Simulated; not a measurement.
Method: DFT PBE, scalar-relativistic, plane waves, PAW. Settings: cutoff 420 eV, Γ-centred meshes spaced at most about 0.3 Å⁻¹ (2π included), Gaussian smearing. No spin polarisation.

Temperature and zero-point effects are left out.

Two forms of Sn3Pb2Se5 were relaxed alike.

A.

```
CELL_PARAMETERS angstrom
-2.16682 2.16682 15.31723
2.16682 -2.16682 15.31723
2.16682 2.16682 -15.31723
ATOMIC_POSITIONS crystal
Sn 0.20070 0.20070 0.00000
Sn 0.79930 0.79930 0.00000
Sn 0.00000 0.00000 0.00000
Pb 0.60030 0.60030 0.00000
Pb 0.39970 0.39970 0.00000
Se 0.70225 0.70225 0.00000
Se 0.29775 0.29775 0.00000
Se 0.90041 0.90041 0.00000
Se 0.50000 0.50000 0.00000
Se 0.09959 0.09959 0.00000
```

B.

```
CELL_PARAMETERS angstrom
-2.16649 2.16649 15.32220
2.16649 -2.16649 15.32220
2.16649 2.16649 -15.32220
ATOMIC_POSITIONS crystal
Sn 0.90125 0.90125 0.00000
Sn 0.50000 0.50000 0.00000
Sn 0.09875 0.09875 0.00000
Pb 0.69958 0.69958 0.00000
Pb 0.30042 0.30042 0.00000
Se 0.00000 0.00000 0.00000
Se 0.59832 0.59832 0.00000
Se 0.19795 0.19795 0.00000
Se 0.80205 0.80205 0.00000
Se 0.40169 0.40169 0.00000
```

Question: Which arrangement of the elements on these sites is preferred, and by what margin?

Answer: They are level within the accuracy (under 1 meV/atom apart). The two share one framework of sites and differ in which element sits where. A has Sn and Pb ordered on rock salt sites, space group I4/mmm (No. 139), 28.8 Å³/atom and a gap of 0.10 eV on its mesh; B has Sn and Pb ordered on rock salt sites, space group I4/mmm (No. 139), 28.8 Å³/atom and a gap of 0.16 eV. Counting Se atoms around Pb and Sn (those within 1.25 times the shortest such distance or 1.15 times the sum of covalent radii, 1.27 where that leaves under three), A and B both have Sn 6, Pb 6. Both come from invented guesses.

Spin–orbit coupling, which can matter for Pb, is left out. Kohn–Sham gaps at this level usually fall short of measured ones. The missing spin–orbit coupling can work the other way here. Cells relaxed within their symmetry can be saddle points.
